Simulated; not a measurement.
The cell below belongs to a search over invented structures; it isn't taken from experiment.

Input and command of a plane-wave DFT calculation:

```yaml
crystal:
  lattice:
    - [7.7474617209, 0.0, 0.0]
    - [-3.8737308605, 6.7094986652, 0.0]
    - [0.0, 0.0, 4.1052893106]
  atoms:
    - { symbol: Sr, position: [0.3333333333, 0.6666666667, 0.5] }
    - { symbol: Sr, position: [0.6666666667, 0.3333333333, 0.5] }
    - { symbol: Sn, position: [0.0, 0.0, 0.0] }
    - { symbol: O, position: [0.5, 0.0, 0.5] }
    - { symbol: O, position: [0.0, 0.5, 0.5] }
    - { symbol: O, position: [0.5, 0.5, 0.5] }
    - { symbol: O, position: [0.0, 0.0, 0.5] }
basis:
  ecutwfc: 420
kpoints:
  mp_grid: { grid: [6, 6, 10] }
hamiltonian:
  xc: pbe
scf:
  occupations: { method: gaussian, width: 0.1 }
output:
  forces: true
  stress: true
  eigenvalues: true
relax:
  adjacent_minimum: "off"
  f_tol: 0.01
  max_steps: 80
  cell: { stress_tol: 0.05 }
```

```bash
dft run input.yaml --threads 1 --pin off --max-ram 2560MiB --backend cpu --events-out ev --progress --plain --runs-dir out
```

Processor: Intel(R) Xeon(R) Processor @ 2.70GHz, 1 thread, on a host shared with other jobs.

Problem. How long does it run, and how much memory does it take?

Solution. About 92 s, peak memory 0.62 GiB. It solves 36 bands at 42 k points (after reduction by symmetry) with about 4147 plane waves (on the last cell), in 25 SCF iterations over 4 ionic steps.
